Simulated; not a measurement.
WP (zincblende structure)

Level of theory: DFT, PBE, scalar-relativistic, no spin polarisation; plane waves to 420 eV with PAW datasets, Γ-centred 12×12×12 mesh, 0.05 eV Gaussian smearing; PAW files: the program's generated set soft_2.

```xyz
2
Lattice="0.0000 2.7111 2.7111 2.7111 0.0000 2.7111 2.7111 2.7111 0.0000" Properties=species:S:1:pos:R:3 pbc="T T T"
W     0.0000    0.0000    0.0000
P     1.3555    1.3555    1.3555
```

This is a trial structure; measured cells of the compound in the Crystallography Open Database are in space group Pnma.

The geometry was relaxed with PBE and stays fixed; the gap of the first row includes a band path, the others are on their meshes. A negative pressure means that the level wants a smaller cell.

| level | k-mesh | gap (eV) | P (GPa) | rough cost (core-min) |
| --- | --- | --- | --- | --- |
| PBE | 12×12×12 | metal | 0.0 | – |

(1) And under PBE with spin–orbit coupling (12×12×12): gap, pressure?

(2) What do the gap and the pressure become under r²SCAN (12×12×12, 500 eV)?

(3) What do the gap and the pressure become under PBEsol (12×12×12)?

(4) And under LDA (12×12×12): gap, pressure?

Answers:

(1) Gap zero (metallic), pressure 0.5 GPa; cost about 23 core-seconds.

(2) Gap zero (metallic), pressure -2.4 GPa; cost of the order of 10 core-seconds.

(3) Gap zero (metallic), pressure -4.2 GPa; cost of the order of 4 core-seconds.

(4) Gap zero (metallic), pressure -6.8 GPa; cost roughly 4 core-seconds.

**Reading the ladder.**

To first order a pressure P at this geometry moves the equilibrium volume by ΔV/V ≈ P/B0, with B0 = 145 GPa from PBE's equation of state: PBE with spin–orbit coupling 0.50/145.0 = +0.3 %, about 20.0 Å³/atom; r²SCAN −2.42/145.0 = −1.7 %, about 19.6 Å³/atom; PBEsol −4.15/145.0 = −2.9 %, about 19.4 Å³/atom; LDA −6.80/145.0 = −4.7 %, about 19.0 Å³/atom (from 19.93). These are estimates, not relaxations.

The pressures rise from LDA over PBEsol to PBE. The gradient terms favour an uneven density and so weaken the binding; PBEsol's are smaller than PBE's, and LDA has none.

The cell is a metal with an odd number of electrons, and spin polarisation wasn't tried.

Pressures are a third of the stress tensor's trace; costs are rough, on shared cores (Arm Neoverse V2).
